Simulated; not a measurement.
**Field gradients at the nuclei in SiO₂ at a changed volume**

The cell is an entry of the Crystallography Open Database (COD), relaxed with PBE at fixed cell and then changed (volume scaled by 1.04, ions relaxed).

```yaml
crystal:
  lattice:
    - [4.83784, 0.00000, 0.00000]
    - [-2.41892, 4.18969, 0.00000]
    - [0.00000, 0.00000, 5.37441]
  atoms:
    - { symbol: Si, position: [0.46013, 0.00000, 0.83333] }
    - { symbol: Si, position: [0.00000, 0.46013, 0.16667] }
    - { symbol: Si, position: [0.53987, 0.53987, 0.50000] }
    - { symbol: O, position: [0.40702, 0.28376, 0.72748] }
    - { symbol: O, position: [0.28376, 0.40702, 0.27252] }
    - { symbol: O, position: [0.71624, 0.12326, 0.06081] }
    - { symbol: O, position: [0.59298, 0.87674, 0.60586] }
    - { symbol: O, position: [0.87674, 0.59298, 0.39414] }
    - { symbol: O, position: [0.12326, 0.71624, 0.93919] }
```

Sites (sets of like atoms) are named by element and the number of their first atom in this list.

Method: Kohn–Sham DFT, PBE, plane waves and PAW, scalar-relativistic, 420 eV cutoff, Γ-centred 7×7×6 k-points, Fermi–Dirac smearing 0.02 eV.

Conventions: |V_zz| ≥ |V_yy| ≥ |V_xx|, η = (V_xx − V_yy)/V_zz, C_Q = eQV_zz/h. Directions are in the Cartesian axes of the cell vectors above, for the atom listed; none is given where the gradient is under 0.02 or η is above 0.95.

```tsv
site	first atom	first shell	V_zz (10²¹ V/m²)	η	direction of V_zz (x, y, z)
Si	1	4 O at 1.62–1.63 Å	0.61	0.85	1.00 0.00 0.00
O	4	2 Si at 1.62–1.63 Å, angle 138°	9.05	0.29	-0.30 0.74 -0.60
```

At O V_zz runs parallel to the line that joins its two neighbours (within 1°).

Run time: the run behind this (9 atoms in its input) took 8.5 s of wall time on 4 threads of Intel Xeon Platinum 8488C (Sapphire Rapids), with a peak memory of 0.53 GiB. Launch command: `dft run input.yaml --threads 4 --pin off --max-ram 8192MiB --backend cpu --events-out ev --progress --plain --runs-dir out`. The host was shared, and the program was a development build.
